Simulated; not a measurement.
Relaxed sheet of WSe$_{2}$ (a trial structure of the 1T type), cell area A = 9.108 Å²:

```xyz
3
Lattice="3.2429 0.0000 0.0000 -1.6215 2.8085 0.0000 0.0000 0.0000 32.0000" Properties=species:S:1:pos:R:3 pbc="T T F"
W     0.0000    0.0000   16.0000
Se    0.0000    1.8723   17.7400
Se    1.6215    0.9362   14.2600
```

Level of theory: DFT PBE+D3(BJ), scalar-relativistic, plane waves, PAW. Cutoff 420 eV; k points 12×12×1 on the computed 3-atom cell (Γ-centred); Gaussian smearing, width 0.10 eV; no spin polarisation. No periodic images along c.

Under strain along x with y held, atoms relaxed, stress positive in compression; ΔE is the free energy at this smearing, of which the stress is the derivative:

| strain (%) | σxx (N/m) | σyy (N/m) | ΔE (meV/cell) | thickness (Å) |
| --- | --- | --- | --- | --- |
| -2 | 2.577 | -0.059 | 13.95 | 3.510 |
| +2 | -2.047 | 0.113 | 12.11 | 3.447 |

(1) Which in-plane elastic constants follow from the stresses?

(2) Do the energies agree?

(3) The unstrained thickness between the outer atoms is 3.480 Å. How does it respond?

Results:

(1) Central differences over Δε = 0.04 give C11 = 115.6 N/m from the stress along the strain and C12 = -4.3 N/m from the stress across it. The sheet is hexagonal, so C22 = C11: Poisson's ratio is C12/C11 = -0.04, Young's modulus (C11² − C12²)/C11 = 115 N/m and the shear modulus (C11 − C12)/2 = 60.0 N/m.

(2) The second difference [ΔE(−ε) + ΔE(+ε)]/(A·ε²) = (13.95 + 12.11) meV/(9.108 Å² × 0.0004) × 16.02 N/m per eV/Å² = 114.6 N/m should equal C11 = 115.6 N/m; they differ by 0.9 %, so the two routes agree. The stress in compression and in tension differ in size because of the third-order constants.

(3) d ln t/dε = (3.447 − 3.510)/(3.480 × 0.04) = -0.45: the sheet thins as it is stretched, as its bonds turn towards the plane.

The sheet is stiff along the strain but almost uncoupled across it, and the small negative C12 makes it weakly auxetic in the plane: when stretched along x, it pushes outward along y. The transverse stress has this sense in both compression and tension, though its unequal size makes the magnitude less certain than the sign. Bond rotation alone would favour ordinary lateral contraction. The opposite response probably comes from the partly filled t2g-derived states of octahedral W(IV), whose W–W bonding and mixing with Se p states change with the metal–metal distances. The auxetic behaviour is confined to the plane, since the thickness shrinks under tension. It shrinks less than rigid W–Se bonds would require, so the bonds lengthen as well as tilt.

The positive C11 and shear modulus show resistance to uniform in-plane strain, not dynamical stability. Undistorted 1T WSe$_{2}$ is known to lower its energy by forming W–W chains in a larger cell, a distortion the 3-atom cell excludes and one that would make the elastic response anisotropic.

Wall time of the runs with 3 atoms in the input, where recorded: PBE+D3(BJ) cell relaxation, 2.3 min; PBE+D3(BJ) relaxation (3 runs), 3.7 to 5.1 min each. They ran on one thread of Intel Xeon at 2.5 GHz (Skylake/Cascade Lake). Launch command: `dft run input.yaml --threads 1 --pin off --max-ram 2560MiB --backend cpu --events-out ev --progress --plain --runs-dir out`. The times give a sense of scale, and aren't a controlled comparison. The hosts were shared, so the times are rough. The program was a development build.
